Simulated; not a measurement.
# From formation energies to a reaction energy: YAl5N6

Theory: DFT PBE, scalar-relativistic, plane waves, PAW. All cells share a 420 eV cutoff and Γ-centred k meshes spaced at most about 0.3 Å⁻¹ (2π included). No spin polarisation.

Formation energies are uncorrected and refer to the elements' standard structures at the same level (N₂ as a molecule).

These are static total energies at zero pressure.

A trial structure of YAl5N6 (reached from: Y and Al ordered on rock salt sites; relaxed: space group P-3m1 (No. 164), a = 2.990 Å, c = 14.665 Å) has a formation energy of -1.107 eV/atom. At its composition the lowest mixture among the elements and 9 reference phases computed alike (others may be missing) consists of these:

```csv
phase,source,ΔE_f (eV/atom)
AlN (P6_3mc),COD,-1.368
YN (Fm-3m),textbook type,-1.699
```

Task: Write the balanced decomposition and find its energy per atom, per formula unit and per mole of formula units.

Result: Balancing Y, Al and N gives YAl5N6 → 5 AlN + YN. The left side holds 12 atoms, and the products take 10/12 (AlN) and 2/12 (YN) of them. The mixture therefore lies at 10/12 × (-1.368) + 2/12 × (-1.699) = -1.423 eV/atom. The reaction energy is -1.423 − (-1.107) = -0.316 eV/atom. Times 12 atoms that is -3.792 eV per YAl5N6, and times 96.485 it is -366 kJ per mole of YAl5N6. Decomposition is downhill, so the trial structure is unstable against this mixture.
